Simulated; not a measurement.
The calculation used an electronic-structure code, DFT PBE, scalar-relativistic, plane waves, PAW. All cells share a 420 eV cutoff and Γ-centred k meshes spaced at most about 0.3 Å⁻¹ (about 0.25 or finer for metals, 2π included). Spin is collinear.

Each guess is relaxed in cell and atoms at zero pressure, on a coarse mesh first where it starts far from rest and then on a converged one. The steps can't lower the symmetry of the start, but it can rise. Energies are static (0 K, no zero-point motion).

Two unrelaxed guesses for WF₃:

Guess 1.

```xyz
4
Lattice="3.7172 0.0000 0.0000 0.0000 3.7172 0.0000 0.0000 0.0000 3.7697" Properties=species:S:1:pos:R:3 pbc="T T T"
W     0.0000    0.0000    0.0000
F     1.8586    1.8586    0.0000
F     0.0000    1.8586    1.8849
F     1.8586    0.0000    1.8849
```

Guess 2.

```xyz
8
Lattice="0.0000 4.0854 4.0854 4.0854 0.0000 4.0854 4.0854 4.0854 0.0000" Properties=species:S:1:pos:R:3 pbc="T T T"
W     4.0854    4.0854    4.0854
W     0.0000    0.0000    0.0000
F     4.0854    5.9499    4.0854
F     4.0854    4.0854    2.2209
F     4.0854    2.2209    4.0854
F     5.9499    4.0854    4.0854
F     2.2209    4.0854    4.0854
F     4.0854    4.0854    5.9499
```

Problem. Where do they end, and which end is lower?

Solution. Guess 2 ends lower, by 1.00 eV/atom. Guess 1: P4/mmm at 13.0 Å³/atom → Pm-3m at 10.2 Å³/atom; Guess 2: Fm-3m at 17.0 Å³/atom → Pm-3m (ReO3 type) at 17.9 Å³/atom. Counting F atoms around W (those within 1.25 times the shortest such distance or 1.15 times the sum of covalent radii, 1.27 where that leaves under three), the end of guess 1 has W 12 and the end of guess 2 has W 6. End of guess 1. Conventional cell: a = 3.441 Å. W has 12 F at 2.43 Å; F is surrounded by 4 W at 2.43 Å and 8 F at 2.43 Å. End of guess 2. Conventional cell: a = 4.152 Å. W is surrounded by 6 F at 2.08 Å; F has 2 W at 2.08 Å.

Ends held by symmetry can be saddle points. Neither end is the lowest form computed: that has space group C2/m (No. 12) and lies 288 meV/atom below the better end. These runs have no spin–orbit coupling, which can matter for W. Another magnetic order may lie lower. Some types were kept out of the candidates beforehand, so the set may lack a known form.
